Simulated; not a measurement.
# Charge transition levels of H started in the widest void in cubic perovskite SrZrO3

Supercell of 41 atoms (a = 8.260 Å, b = 8.260 Å, c = 8.260 Å, α = 90.00°, β = 90.00°, γ = 90.00°), the single k point (¼, ¼, ¼) without its symmetry partners, the program with PAW and plane waves, without spin–orbit coupling. Each charge state was relaxed with PBEsol; other functionals are single points on PBEsol atoms; where several starts ran, each row takes the lowest. The valence top and gap of the host come from its small cell on a dense mesh, with the band extrema sought between the mesh points, lined up by the mean potential. Energies hold the monopole and alignment terms (assumed dielectric constant 30) and put the Fermi level at the host's valence top.

PBEsol (host gap 3.31 eV):

| charge | energy less that of q = +1 (eV) | moment (μB) | nearest atoms to the placed atom or the middle of the vacant sites (Å) |
| --- | --- | --- | --- |
| +1 | 0.000 | 0 (no spin) | O 1.00, O 1.88, Sr 2.33, Sr 2.36, O 2.53, O 2.53 |
| 0 | 4.148 | 1.0 | O 1.72, Zr 2.27, O 2.30, O 2.30, Zr 2.31, Sr 2.37 |
| −1 | 5.223 | 0 (no spin) | Zr 2.10, O 2.17, Zr 2.34, Sr 2.37, O 2.38, Sr 2.38 |

(1) Where do the PBEsol transition levels lie? A level (q/q′) is [E(q′) − E(q)]/(q − q′).

HSE06 (host gap 4.90 eV):

| charge | energy less that of q = +1 (eV) | moment (μB) | nearest atoms to the placed atom or the middle of the vacant sites (Å) |
| --- | --- | --- | --- |
| +1 | 0.000 | 0 (no spin) | O 1.00, O 1.88, Sr 2.33, Sr 2.36, O 2.53, O 2.53 |
| 0 | 5.323 | 1.0 | O 1.72, Zr 2.27, O 2.30, O 2.30, Zr 2.31, Sr 2.37 |
| −1 | 7.310 | 0 (no spin) | Zr 2.10, O 2.17, Zr 2.34, Sr 2.37, O 2.38, Sr 2.38 |

(2) Where do the HSE06 transition levels lie? A level (q/q′) is [E(q′) − E(q)]/(q − q′).

(3) By HSE06 the formation energies against the elements at the valence top are -3.98 eV (q = +1), 1.35 eV (q = 0), 3.33 eV (q = −1). Which of these states is stable with the Fermi level 3.68 eV above the valence top?

Each state relaxed from few starts and may have missed a lower structure; the structure can change with the charge, also beyond the atoms listed.

The ideal cubic host may itself distort around the defect, which enters these energies.

Results:

(1) Among the charges computed, from the valence top: (+1/−1) at 2.61 eV. The state 0 is never the lowest among those computed.

(2) Among the charges computed, from the valence top: (+1/−1) at 3.66 eV. The state 0 is never the lowest among those computed.

(3) E(q) + q·E_F gives -0.30 eV (q = +1), 1.35 eV (q = 0), -0.35 eV (q = −1), so q = −1 (charges beyond the list could lie lower).

Hydrogen is amphoteric here with negative-U behaviour: the proton is favoured over most of the gap and the hydride only at high Fermi levels, in both functionals. The driving force is bonding. H⁺ binds an oxide lone pair as hydroxide, with O–H at 1.00 Å and a probable hydrogen bond to a second oxygen at 1.88 Å, whereas H⁻ has a filled 1s shell and moves towards Zr cations. The neutral atom gains from neither arrangement fully, so two of them disproportionate.

The neutral energy also places (+1/0) above the conduction edge in both functionals. This suggests that the relaxed neutral state is metastable against a hydroxide proton plus a conduction electron, though even that lower limit would leave the negative-U order intact.

At the Fermi level asked about, -0.30 and -0.35 eV are too close to settle the preferred charge; the proton and hydride are best regarded as nearly degenerate. The proton's preference fits the known protonic conduction of acceptor-doped zirconates, but says nothing about migration barriers.

Timing: 20 timed runs behind this took 0.3 to 65 s of wall time each (median 6.8 s), on 2 to 8 threads of Arm Neoverse V2 (where recorded), plus one NVIDIA GB200 or GB300 GPU for 14 of the runs. Of these: PBEsol single point (7 runs), 0.3 to 4 s each on 2 to 8 threads, plus one NVIDIA GB200 or GB300 GPU for 4 of the runs; HSE06 single point (10 runs), 2.8 to 65 s each on 2 to 8 threads, plus one NVIDIA GB200 or GB300 GPU for 7 of the runs; PBEsol relaxation (2 runs, 41 atoms), 9.5 to 16 s each on one NVIDIA GB200 or GB300 GPU, with 8 threads. Launch command of the longest: `dft run in.yaml --threads 8 --pin off --max-ram 118750MiB --runs-dir r --events-out ev --progress --plain --backend cuda --devices 0, --max-vram 170GiB`. Each time covers all that its run computed. Some machines were shared with other jobs. The program was a development build.
